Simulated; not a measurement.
What strain does to Mg₂Si (antifluorite)

Antifluorite Mg₂Si, relaxed with r2SCAN. It is cubic, Fm-3m (No. 225); conventional cell a = 6.338 Å, 21.22 Å³ an atom. Si has 8 Mg at 2.74 Å; Mg has 4 Si at 2.74 Å.

The axes x, y and z are those of this cell:
```
Si Mg
1.0
     0.00000    3.16896    3.16896
     3.16896    0.00000    3.16896
     3.16896    3.16896    0.00000
Si Mg
1 2
Direct
  0.00000 0.00000 0.00000
  0.25000 0.25000 0.25000
  0.75000 0.75000 0.75000
```

Unstrained: The r2SCAN gap is indirect, 0.445 eV (Γ to X), below the direct gap of 2.481 eV at X. With HSE06 the valence top lies at Γ and the conduction bottom at X, 0.562 eV higher; the smallest vertical gap, at Γ, is 2.538 eV. Meshes: r2SCAN 8×8×8, HSE06 6×6×6. Strains are changes of length per length. After each strain the atoms were relaxed again with r2SCAN within the symmetry that the strain leaves, so tilts or polar shifts that break it weren't tested; points keep the names that they have in the unstrained zone. Spin-unpolarised throughout; all numbers are computed.

Changes of the least gap in eV (an overlap counts as a negative gap):
```json
{"strain": "epitaxial -0.5 % in the plane normal to [111], free normal strain +0.22 %", "volume change (%)": "-0.8", "space group": "R-3m", "r2SCAN": "-0.025", "HSE06": "-0.024", "energy rise, r2SCAN (meV/atom)": "0.5"}
{"strain": "isotropic +5.0 % on every length", "volume change (%)": "+15.8", "space group": "Fm-3m", "r2SCAN": "+0.095", "HSE06": "+0.048", "energy rise, r2SCAN (meV/atom)": "74.9"}
{"strain": "uniaxial -4.0 % along z", "volume change (%)": "-4.0", "space group": "I4/mmm", "r2SCAN": "-0.290", "HSE06": "-0.285", "energy rise, r2SCAN (meV/atom)": "14.3"}
{"strain": "uniaxial -0.5 % along [111]", "volume change (%)": "-0.5", "space group": "R-3m", "r2SCAN": "-0.028", "HSE06": "-0.027", "energy rise, r2SCAN (meV/atom)": "0.2"}
{"strain": "epitaxial +0.5 % in the xy plane, free normal strain -0.21 %", "volume change (%)": "+0.8", "space group": "I4/mmm", "r2SCAN": "-0.034", "HSE06": "-0.034", "energy rise, r2SCAN (meV/atom)": "0.5"}
```

Epitaxial -0.5 % in the plane normal to [111], free normal strain +0.22 %. HSE06: the gap goes from 0.562 to 0.538 eV (-0.024 eV); with r2SCAN the top three valence levels at Γ, degenerate before, become 2+1 from the top over 41 meV. Stress change with r2SCAN, compression positive: xx +0.47, yy +0.47, zz +0.47, xy -0.25, xz -0.25, yz -0.25 GPa.

Isotropic +5.0 % on every length. HSE06: the gap goes from 0.562 to 0.610 eV (+0.048 eV). Stress change with r2SCAN, compression positive: xx -6.36, yy -6.36, zz -6.36 GPa. For HSE06, dE_g/d ln V = 0.3 eV over this step.

Uniaxial -4.0 % along z, other directions held. HSE06: the gap goes from 0.562 to 0.277 eV (-0.285 eV); the X points, equivalent before, split by 183 meV, and the conduction bottom lies at those like (1/2, 1/2, 0); with r2SCAN the top three valence levels at Γ, degenerate before, become 1+2 from the top over 182 meV. Stress change with r2SCAN, compression positive: xx +1.10, yy +1.10, zz +5.56 GPa.

Uniaxial -0.5 % along [111], other directions held. HSE06: the gap goes from 0.562 to 0.535 eV (-0.027 eV); with r2SCAN the top three valence levels at Γ, degenerate before, become 1+2 from the top over 32 meV. Stress change with r2SCAN, compression positive: xx +0.30, yy +0.30, zz +0.30, xy +0.16, xz +0.16, yz +0.16 GPa.

Epitaxial +0.5 % in the xy plane, free normal strain -0.21 %. HSE06: the gap goes from 0.562 to 0.528 eV (-0.034 eV); the X points, equivalent before, split by 31 meV, and the conduction bottom lies at those like (1/2, 1/2, 0); with r2SCAN the top three valence levels at Γ, degenerate before, become 1+2 from the top over 32 meV. Stress change with r2SCAN, compression positive: xx -0.70, yy -0.70, zz +0.04 GPa.

The meshes of the hybrids are coarse, so their gaps aren't converged to the digits shown.

The splittings at Γ are without spin-orbit coupling, which regroups them where it is of like size or larger.

Wall times with 3 atoms in the input: r2SCAN single point (6 runs), 5.4 to 11 s each; HSE06 single point (6 runs), 90 s to 2 min each. They ran on 2 threads of Arm Neoverse N1. Launch command: `dft run input.yaml --threads 2 --pin off --max-ram 2211MiB --backend cpu --events-out ev --progress --plain --runs-dir out`. This isn't a like-for-like benchmark. The hosts were shared, so the times are rough. The program was a development build.
